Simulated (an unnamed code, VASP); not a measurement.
**BPH (armchair BP ribbon N=4 H edges) in two plane-wave programs**

Aim: how closely do two programs agree when they are given the same cell, functional and k mesh? The cell is taken from a series of runs on this material, whose earlier steps may have relaxed, scaled, displaced or heated it; both programs get it as it stands.

Calculated with the unnamed code; plane waves, with VASP 6.6.1 beside it; PBE.

**1. Starting point**

The cell holds 12 atoms: 4 B, 4 P and 4 H. Its edges and angles: a = 14.223 Å, b = 7.000 Å, c = 5.603 Å, α = 90.0°, β = 90.0°, γ = 90.0°. Vacuum lies along a and b. The structure's axis is c.

**2. The unnamed code: single point, PBE**

The unnamed code runs on its default PAW (the set named soft_2) files.

A single point takes one fixed geometry, so differences don't come from the geometry; what else differs is listed under the comparison.

Input file input.yaml:

```yaml
crystal:
  lattice:
    - [14.223, 0.0, 0.0]
    - [0.0, 7.0, 0.0]
    - [0.0, 0.0, 5.6031104579]
  atoms:
    - { symbol: B, position: [0.330137087, 0.5, 0.002166704] }
    - { symbol: B, position: [0.555865363, 0.5, 0.004291949] }
    - { symbol: P, position: [0.335076509, 0.5, 0.325442895] }
    - { symbol: P, position: [0.55684921, 0.5, 0.337344479] }
    - { symbol: H, position: [0.743589154, 0.5, 0.400181245] }
    - { symbol: H, position: [0.249259144, 0.5, 0.451182046] }
    - { symbol: B, position: [0.444110161, 0.5, 0.504291949] }
    - { symbol: B, position: [0.669838437, 0.5, 0.502166704] }
    - { symbol: P, position: [0.443126314, 0.5, 0.837344479] }
    - { symbol: P, position: [0.664899014, 0.5, 0.825442895] }
    - { symbol: H, position: [0.25638637, 0.5, 0.900181245] }
    - { symbol: H, position: [0.75071638, 0.5, 0.951182046] }
kpoints:
  mp_grid: { grid: [1, 1, 15] }
  band_path: { path: ["Γ", Z], npoints: 90 }
scf:
  occupations: { method: fermi_dirac, width: 0.05 }
hamiltonian:
  xc: pbe
output:
  dos: { e_range: [-5, 4] }
  write_potential: true
  write_density: true
  volumetric_format: npy
```

Launch:

```console
$ dft run input.yaml --threads 4 --pin off --max-ram 16384MiB --backend cpu --events-out ev --progress --plain --runs-dir out
```

Numbers of over 12 decimals in the logs are rounded to 6 here.

Log:

```text
Engine: dft, aarch64-unknown-linux-gnu
Pseudopotentials: kind: paw
Pseudopotential: B, paw, valence charge 3, recommended cutoff 420 eV (normal), B.paw
Pseudopotential: P, paw, valence charge 5, recommended cutoff 420 eV (normal), P.paw
Pseudopotential: H, paw, valence charge 1, recommended cutoff 420 eV (normal), H.paw
Functional definition: PBE
  parameter kappa = 0.804
  parameter beta = 0.066725
  exchange = pbe_x(kappa = kappa, mu = beta*pi^2/3)
  correlation = pbe_c(beta = beta)
Crystal: 12 atoms, lattice volume = 557.851 Å³
Basis set: ecut = 420 eV, 10927 PW (Γ)
Bands: 30, of which v1, the nominal top of the filled ones, is band 18 counted from 1 (17 counted from 0)
Symmetry: 4 space group operations
Space group: Pmc21 (ITA 26), of the structure as read, at distance tolerance 8.2e-5 Å
k-points: 8 of 15 (time reversal used)
Non-local potential: B, projectors of the file, l = 0: 2, l = 1: 2, l = 2: 1
Non-local potential: P, projectors of the file, l = 0: 2, l = 1: 2, l = 2: 2
Non-local potential: H, projectors of the file, l = 0: 2, l = 1: 1
PAW form: soft (Blöchl's): semilocal exchange-correlation on the pseudo side does not see the compensation charge
PAW one-centre angular grid: B, 110 points (default); XC on 64 Gauss nodes
PAW one-centre angular grid: P, 110 points (default); XC on 64 Gauss nodes
PAW one-centre angular grid: H, 110 points (default); XC on 64 Gauss nodes
Initial density: superposition of atomic densities (neutral atoms: chi_scale 0, normalization atom), corrected by the library's trained network
Initial wavefunctions: pseudopotential atomic-orbital guess
Functional: x = pbe(κ = 0.804, μ = 0.219515), c = pbe(β = 0.066725)
SCF iter   1: F=—  HF=-3709.380662 eV  |F-HF|=—  |Δ(HF+E_count)|=         —  Δρ=1.57e-3  dr2=2.97e-2  ethr=1.77e-3  ⟨swp⟩=9.0  Hψ=1581  notcnv=0  defer=12
preconditioner: auto → Resta (q_TF=auto, 1.728 Å⁻¹)  ε∞=1.9  [insulator: Δε(μ)=1.678 eV  Ē_g=9.912 eV  σ=0.050 eV  W_gap=1.00  n_scr=50 (ndim 8)  ℏωp=9.4 eV  f_vac=0.606  D(μ)=0.00/eV (n_scr^D=0)  ε∞_Penn≈1.9  vacuum switching on, ρ_ref=7.1e-3 e/Å³]
SCF iter   2: F=—  HF=-3709.389000 eV  |F-HF|=—  |Δ(HF+E_count)|=   8.34e-3  Δρ=7.53e-4  dr2=5.17e-3  ethr=8.25e-5  ⟨swp⟩=3.4  Hψ=472  notcnv=0  defer=36
SCF iter   3: F=—  HF=-3709.392237 eV  |F-HF|=—  |Δ(HF+E_count)|=   3.24e-3  Δρ=3.31e-4  dr2=1.32e-3  ethr=1.43e-5  ⟨swp⟩=2.8  Hψ=374  notcnv=0  defer=36
SCF iter   4: F=—  HF=-3709.393460 eV  |F-HF|=—  |Δ(HF+E_count)|=   1.22e-3  Δρ=1.01e-4  dr2=1.28e-4  ethr=3.66e-6  ⟨swp⟩=3.2  Hψ=409  notcnv=0  defer=36
SCF iter   5: F=—  HF=-3709.393472 eV  |F-HF|=—  |Δ(HF+E_count)|=   1.25e-5  Δρ=3.56e-5  dr2=1.15e-5  ethr=3.56e-7  ⟨swp⟩=2.0  Hψ=340  notcnv=0  defer=36
SCF iter   6: F=—  HF=-3709.393479 eV  |F-HF|=—  |Δ(HF+E_count)|=   6.71e-6  Δρ=9.65e-6  dr2=5.59e-7  ethr=3.19e-8  ⟨swp⟩=2.2  Hψ=368  notcnv=0  defer=36
SCF iter   7: F=-3709.393481 eV  HF=-3709.393481 eV  |F-HF|=2.44e-7  |Δ(HF+E_count)|=   2.17e-6  Δρ=2.96e-6  dr2=3.62e-8  ethr=2.78e-10  ⟨swp⟩=16.9  Hψ=1442  notcnv=0
SCF 1 converged in 7 iterations: F = -3709.393481 eV  dr2 = 3.62e-8
  greatest PAW one-centre occupation: 0.775 electrons in one spin orbital (limit 2), on the P atom at site 8 (counted from 0), in its partial waves of l = 0
NSCF: frozen V_eff on 91 k-points
WARN: The output density's exchange-correlation potential varies sharply where the density is thin. Do not read a vacuum level from v_tot or v_xc, or from such a field of the output density. On a cell that repeats whose density bears no net charge and no dipole along the vacuum's axis use v_es (v_loc + v_h of the components); under efield.dipole_correction with no amplitude use v_es + v_field, which holds any externa [...]
SCF converged after 7 iterations
Free energy (F): -3709.393481 eV
Harris-Foulkes:  -3709.393481 eV  (|F-HF|=2.44e-7)
Internal energy: -3709.393481 eV  (E = F + TS)
E sigma→0 (E₀):  -3709.393481 eV
Entropy (-TS):   -0.000000 eV (-0.000 meV/atom)
Fermi energy:    -1.874575 eV
--- Per-component energies (eV) ---
  E_band       = -296.496439
  E_kinetic    = 526.097672
  E_local      = -3633.398245  (includes V_loc(G=0)·N_el)
  E_nonlocal   = 190.815294
  E_hartree    = 1549.858769
  E_xc         = -406.367427
  E_vxc        = -435.664499  (∫ρ·V_xc dr)
  E_paw        = -2594.616763  (= ΣΔE_a)
  E_vpaw       = -44.060361  (= ΣTr[D̂ρ^β])
  E_aug_tail   = -0.005033  (compensation charges beyond the density's cutoff)
  E_ewald      = 658.222252
  E_smearing   = -0.000000  (= −TS)
  E_closure    = -0.000000  (closes the sum)
  Σ components = -3709.393481   (vs F -3709.393481, Δ=0.00e0)
--- Band table (eV; the first three rows and the last of 8) ---
  k-point 0: bands = [... 14 lower, -4.7582, -4.5369, -2.8573, -2.7495, -1.0367, -0.8369, 1.1981, 1.2465, ... 8 higher]
  k-point 1: bands = [... 14 lower, -4.7839, -4.5229, -2.9636, -2.7761, -0.9134, -0.8252, 1.2114, 1.2622, ... 8 higher]
  k-point 2: bands = [... 14 lower, -4.8682, -4.4813, -3.2202, -2.8534, -0.7881, -0.6069, 1.2473, 1.2954, ... 8 higher]
  k-point 7: bands = [... 14 lower, -5.0654, -4.8153, -3.8533, -3.6779, -0.1348, 0.0813, 0.9873, 1.0603, ... 8 higher]
```

Run time: 28 s. Hardware: 4 threads of Arm Neoverse V1, shared host; peak memory 1.2 GiB.

**3. VASP: single point, PBE**

The same cell, functional, mesh and smearing now go to VASP, with its own data sets.

Lines of VASP's logs that name or quote its potential files are left out.

Input file INCAR:

```
SYSTEM = BPH
PREC = Accurate
ENCUT = 420
EDIFF = 1E-06
NELM = 120
ISMEAR = -1
SIGMA = 0.05
LREAL = .FALSE.
ALGO = Normal
GGA = PE
NBANDS = 30
LORBIT = 11
LWAVE = .FALSE.
LCHARG = .FALSE.
ISIF = 2
LASPH = .TRUE.
GGA_COMPAT = .FALSE.
EFERMI = MIDGAP
KPAR = 2
```

Input file POSCAR:

```
BPH
1.0
   14.2230000000      0.0000000000      0.0000000000
    0.0000000000      7.0000000000      0.0000000000
    0.0000000000      0.0000000000      5.6031104579
B P H
4 4 4
Direct
    0.3301370870      0.5000000000      0.0021667040
    0.5558653630      0.5000000000      0.0042919490
    0.4441101610      0.5000000000      0.5042919490
    0.6698384370      0.5000000000      0.5021667040
    0.3350765095      0.5000000000      0.3254428950
    0.5568492100      0.5000000000      0.3373444790
    0.4431263140      0.5000000000      0.8373444790
    0.6648990145      0.5000000000      0.8254428950
    0.7435891540      0.5000000000      0.4001812450
    0.2492591440      0.5000000000      0.4511820460
    0.2563863700      0.5000000000      0.9001812450
    0.7507163800      0.5000000000      0.9511820460
```

Input file KPOINTS:

```
Automatic mesh
0
Gamma
1 1 15
0 0 0
```

Potentials, in the order of the species: B, P and H (PBE family, release 64).

Launch:

```console
$ mpirun -np 2 vasp_std
```

Log:

```text
[banner, memory and clock lines left out]
running    2 mpi-ranks, on    1 nodes
 distrk:  each k-point on    1 cores,    2 groups
 distr:  one band on    1 cores,    1 groups

 POSCAR found type information on POSCAR B P H
 POSCAR found :  3 types and      12 ions
 LDA part: xc-table for (Slater+PW92), standard interpolation
 POSCAR, INCAR and KPOINTS ok, starting setup
 FFT: planning ... GRIDC
 FFT: planning ... GRID_SOFT
 FFT: planning ... GRID
 WAVECAR not read
 entering main loop
       N       E                     dE             d eps       ncg     rms          rms(c)
DAV:   1     0.193027339293E+03    0.19303E+03   -0.10416E+04   480   0.719E+02
DAV:   2    -0.364651590686E+02   -0.22949E+03   -0.21976E+03   700   0.158E+02
DAV:   3    -0.657270722930E+02   -0.29262E+02   -0.29106E+02   596   0.628E+01
DAV:   4    -0.664462311194E+02   -0.71916E+00   -0.71713E+00   706   0.116E+01
DAV:   5    -0.664616444036E+02   -0.15413E-01   -0.15399E-01   700   0.157E+00    0.155E+01
DAV:   6    -0.624815526603E+02    0.39801E+01   -0.95028E+00   546   0.105E+01    0.890E+00
DAV:   7    -0.615400552745E+02    0.94150E+00   -0.19954E+00   648   0.548E+00    0.285E+00
DAV:   8    -0.614010474856E+02    0.13901E+00   -0.28421E-01   716   0.189E+00    0.748E-01
DAV:   9    -0.613874431610E+02    0.13604E-01   -0.17582E-02   706   0.504E-01    0.286E-01
DAV:  10    -0.613850243206E+02    0.24188E-02   -0.27415E-03   608   0.239E-01    0.127E-01
DAV:  11    -0.613849154211E+02    0.10890E-03   -0.18876E-03   596   0.182E-01    0.898E-02
DAV:  12    -0.613866547894E+02   -0.17394E-02   -0.33291E-03   508   0.207E-01    0.492E-02
DAV:  13    -0.613875920622E+02   -0.93727E-03   -0.13102E-04   640   0.550E-02    0.269E-02
DAV:  14    -0.613898814456E+02   -0.22894E-02   -0.17429E-04   570   0.547E-02    0.288E-02
DAV:  15    -0.613902494933E+02   -0.36805E-03   -0.19063E-05   612   0.193E-02    0.136E-02
DAV:  16    -0.613907199477E+02   -0.47045E-03   -0.41559E-05   576   0.256E-02    0.714E-03
DAV:  17    -0.613908473560E+02   -0.12741E-03   -0.12859E-05   558   0.136E-02    0.415E-03
DAV:  18    -0.613909098442E+02   -0.62488E-04   -0.71258E-06   564   0.104E-02    0.233E-03
DAV:  19    -0.613909162876E+02   -0.64433E-05   -0.65063E-07   490   0.310E-03    0.758E-04
DAV:  20    -0.613909215758E+02   -0.52882E-05   -0.49793E-07   430   0.228E-03    0.649E-04
DAV:  21    -0.613909237367E+02   -0.21609E-05   -0.23023E-07   424   0.126E-03    0.167E-04
DAV:  22    -0.613909245077E+02   -0.77103E-06   -0.69655E-08   444   0.727E-04
   1 F= -.61390925E+02 E0= -.61390925E+02  d E =-.153453E-07
```

Hardware: 2 MPI ranks of AMD EPYC 9R45 (Zen 5), shared host.

Parts of OUTCAR (step 3):

```text
ion  position               nearest neighbor table
   1  0.330  0.500  0.002-  11 1.19   5 1.81   7 1.85
   2  0.556  0.500  0.004-   8 1.85   7 1.86   6 1.87
   3  0.444  0.500  0.504-   5 1.85   6 1.86   7 1.87
   4  0.670  0.500  0.502-   9 1.19   8 1.81   6 1.85
   5  0.335  0.500  0.325-  10 1.41   1 1.81   3 1.85
   6  0.557  0.500  0.337-   4 1.85   3 1.86   2 1.87
   7  0.443  0.500  0.837-   1 1.85   2 1.86   3 1.87
   8  0.665  0.500  0.825-  12 1.41   4 1.81   2 1.85
   9  0.744  0.500  0.400-   4 1.19
  10  0.249  0.500  0.451-   5 1.41
  11  0.256  0.500  0.900-   1 1.19
  12  0.751  0.500  0.951-   8 1.41

  LATTYP: Found a simple orthorhombic cell.
 ALAT       =     5.6031104579
 B/A-ratio  =     1.2493060868
 C/A-ratio  =     2.5384114961

 Subroutine GETGRP returns: Found  4 space group operations
 (whereof  2 operations were pure point group operations)

The static configuration has the point symmetry C_1h.
 The point group associated with its full space group is C_2v.

 Found      8 irreducible k-points:

   k-points           NKPTS =      8   k-points in BZ     NKDIM =      8   number of bands    NBANDS=     30

   dimension x,y,z NGX =    96 NGY =   48 NGZ =   40
   dimension x,y,z NGXF=   192 NGYF=   96 NGZF=   80

   ENCUT  =  420.0 eV  30.87 Ry    5.56 a.u.  23.77 11.70  9.36*2*pi/ulx,y,z

   NELECT =      36.0000    total number of electrons

 k-points in reciprocal lattice and weights: Automatic mesh
   0.00000000  0.00000000  0.00000000       0.067
   0.00000000  0.00000000  0.06666667       0.133
   0.00000000  0.00000000  0.13333333       0.133
   0.00000000  0.00000000  0.20000000       0.133
   0.00000000  0.00000000  0.26666667       0.133
   0.00000000  0.00000000  0.33333333       0.133
   0.00000000  0.00000000  0.40000000       0.133
   0.00000000  0.00000000  0.46666667       0.133

 average (electrostatic) potential at core
       1 -34.7967       2 -35.1420       3 -35.1420       4 -34.7967       5 -91.0455
       6 -90.9382       7 -90.9382       8 -91.0455       9 -38.9878      10 -40.6155
      11 -38.9878      12 -40.6155

 E-fermi :  -2.2040

 k-point     1 :       0.0000    0.0000    0.0000
  band No.  band energies     occupation
    ...
     14      -5.1679      2.00000
     15      -5.0743      2.00000
     16      -4.8674      2.00000
     17      -3.1898      2.00000
     18      -3.0823      2.00000
     19      -1.3631      0.00000
     20      -1.1633      0.00000
     21       0.8791      0.00000
     22       0.9224      0.00000
     23       1.1947      0.00000
    ...

 k-point     2 :       0.0000    0.0000    0.0667
  band No.  band energies     occupation
    ...
     14      -5.1908      2.00000
     15      -5.1000      2.00000
     16      -4.8534      2.00000
     17      -3.2959      2.00000
     18      -3.1088      2.00000
     19      -1.2401      0.00000
     20      -1.1516      0.00000
     21       0.8925      0.00000
     22       0.9384      0.00000
     23       1.1739      0.00000
    ...

 k-point     3 :       0.0000    0.0000    0.1333
  band No.  band energies     occupation
    ...
     14      -5.2558      2.00000
     15      -5.1844      2.00000
     16      -4.8118      2.00000
     17      -3.5520      2.00000
     18      -3.1860      2.00000
     19      -1.1147      0.00000
     20      -0.9339      0.00000
     21       0.9285      0.00000
     22       0.9730      0.00000
     23       1.0327      0.00000
    ...

  Total       -0.3836388      0.6623717     -0.3681736      0.0000000      0.0000000      0.0000000
  in kB       -1.1018302      1.9023654     -1.0574133      0.0000000      0.0000000      0.0000000
  external PRESSURE =      -0.0856260 kB  Pullay stress =       0.0000000 kB

  energy-cutoff  :      420.00
  volume of cell :      557.85
      direct lattice vectors                 reciprocal lattice vectors
    14.223000000  0.000000000  0.000000000     0.070308655  0.000000000  0.000000000
     0.000000000  7.000000000  0.000000000     0.000000000  0.142857143  0.000000000
     0.000000000  0.000000000  5.603110458     0.000000000  0.000000000  0.178472298

 POSITION                                       TOTAL-FORCE (eV/Angst)
 -----------------------------------------------------------------------------------
      4.69554      3.50000      0.01214         0.052804      0.000000      0.019308
      7.90607      3.50000      0.02405        -0.014122      0.000000     -0.013310
      6.31658      3.50000      2.82560         0.014122      0.000000     -0.013310
      9.52711      3.50000      2.81370        -0.052804      0.000000      0.019308
      4.76579      3.50000      1.82349         0.000270      0.000000      0.007945
      7.92007      3.50000      1.89018         0.004137      0.000000     -0.001033
      6.30259      3.50000      4.69173        -0.004137      0.000000     -0.001033
      9.45686      3.50000      4.62505        -0.000270      0.000000      0.007945
     10.57607      3.50000      2.24226         0.032189      0.000000     -0.013266
      3.54521      3.50000      2.52802         0.018807      0.000000      0.000357
      3.64658      3.50000      5.04381        -0.032189      0.000000     -0.013266
     10.67744      3.50000      5.32958        -0.018807      0.000000      0.000357
 -----------------------------------------------------------------------------------
    total drift:                               -0.000000     -0.000000     -0.000212

  FREE ENERGIE OF THE ION-ELECTRON SYSTEM (eV)
  ---------------------------------------------------
  free  energy   TOTEN  =       -61.3909245077 eV

  energy  without entropy=      -61.3909244924  energy(sigma->0) =      -61.39092450

 total charge
# of ion       s       p       d       tot
------------------------------------------
    1        0.715   1.251   0.000   1.966
    2        0.697   1.241   0.000   1.938
    3        0.697   1.241   0.000   1.938
    4        0.715   1.251   0.000   1.966
    5        0.987   1.640   0.000   2.627
    6        0.989   1.625   0.000   2.614
    7        0.989   1.625   0.000   2.614
    8        0.987   1.640   0.000   2.627
    9        0.607   0.021   0.000   0.628
   10        0.566   0.024   0.000   0.590
   11        0.607   0.021   0.000   0.628
   12        0.566   0.024   0.000   0.590
--------------------------------------------------
tot          9.122  11.604   0.000  20.725

[... 3 further parts left out ...]
```

**4. Comparison**

The two programs side by side:

```tsv
quantity	unnamed code	VASP	difference
gap on the k mesh (eV)	1.713	1.719	-0.006
```

A gap on the mesh is an upper bound, since the band edges may lie between its points.

**5. Summary of results**

* difference in gap on the k mesh (single point, PBE): -0.0064 eV

What this shows: The difference in gap on the k mesh is -0.0064 eV (single point, PBE), within the 0.08 eV picked in this series as the mark of a large difference. 5 further pairs of this series are not shown here. Such differences can come from data sets, numerical settings and the points named under the comparisons, not from the functional's error against experiment.

[Lines on the potential files, build, host, timing and source positions are cut from VASP's logs without a mark.]

[Logs are printed without paths, hosts, clocks, repeated set-up lines and the standing remarks that a program may print on its own settings, such as how far it seeks lower states.]

[Hosts, paths, dates, database ids (printed as entryN), source tags and the programs' standing remarks are cut or masked in the printed files.]

[VASP runs that did not converge can be left out without a line of their own.]
